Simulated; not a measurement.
This trial cell of BP2 was written down by chemical analogy (P3m1, No. 156). Its size is a guess.

```cif
data_structure
_symmetry_space_group_name_H-M 'P3m1'
_symmetry_Int_Tables_number 156
_cell_length_a 3.2200
_cell_length_b 3.2200
_cell_length_c 9.8000
_cell_angle_alpha 90.000
_cell_angle_beta 90.000
_cell_angle_gamma 120.000
_cell_volume 88.00
loop_
_atom_site_label
_atom_site_type_symbol
_atom_site_symmetry_multiplicity
_atom_site_Wyckoff_symbol
_atom_site_fract_x
_atom_site_fract_y
_atom_site_fract_z
_atom_site_occupancy
B1 B 1 a 0.00000 0.00000 0.33400 1
B2 B 1 c 0.66667 0.33333 0.06700 1
P1 P 1 a 0.00000 0.00000 0.53500 1
P2 P 1 c 0.66667 0.33333 0.26700 1
P3 P 1 b 0.33333 0.66667 0.00000 1
P4 P 1 c 0.66667 0.33333 0.66400 1
```

Level of theory: DFT PBE, scalar-relativistic, plane waves, PAW. Cutoff 420 eV, Gaussian smearing, Γ-centred meshes. Cell and atoms relax first on a coarse mesh, the cell is then made exact in the group found at 0.06 to 0.08 Å, and last on a converged mesh; the steps can't lower the symmetry of their start. No spin polarisation.

A guess keeps its type if space group and coordination stay and the shape of the cell changes little (axis ratios within about 15 %, angles within 6°); the volume may change.

Q: Does it keep its structure type, or change into something else?

A: It keeps its type. The symmetry stays P3m1 (No. 156). The volume per atom shrinks by 7.0 %, from 14.7 to 13.6 Å³. The shortest distance goes from 1.96 Å (B–P) to 1.98 Å (B–P). The ratio c/a of the conventional cell changes by a factor of 0.89. Counting neighbours within 15 % of an atom's shortest distance, the start has B 4, P 3/4 and the end B 4, P 3/4.

Energies over the elements count from the elements' standard structures at the same level, with no fitted energy shifts. The references include black phosphorus.

Q: At what energy does it end?

A: −0.11 eV/atom. Whether it is stable depends on the other phases of the system, which aren't compared here.

The last run used a 12×12×4 mesh (in the run's order of axes) for its 6-atom cell and Gaussian smearing of 0.10 eV. No dispersion correction is applied, so the spacing and binding between layers, chains or molecules are poorly described. The reference form of P is held partly by dispersion forces, which this level lacks. A later test with randomly moved atoms came back to the same energy, though modes that don't fit the test's cell weren't probed.

In counts of neighbours, a slash parts the counts of unlike sites.

Of two of the runs behind this (PBE cell relaxation; inputs of 6 atoms), the shorter needed 18 s of wall time and the longer 58 s, on one thread of Intel Xeon at 2.7 GHz. Launch command: `dft run input.yaml --threads 1 --pin off --max-ram 2560MiB --backend cpu --events-out ev --progress --plain --runs-dir out`. The hosts were shared, so the times are rough. The program was a development build.
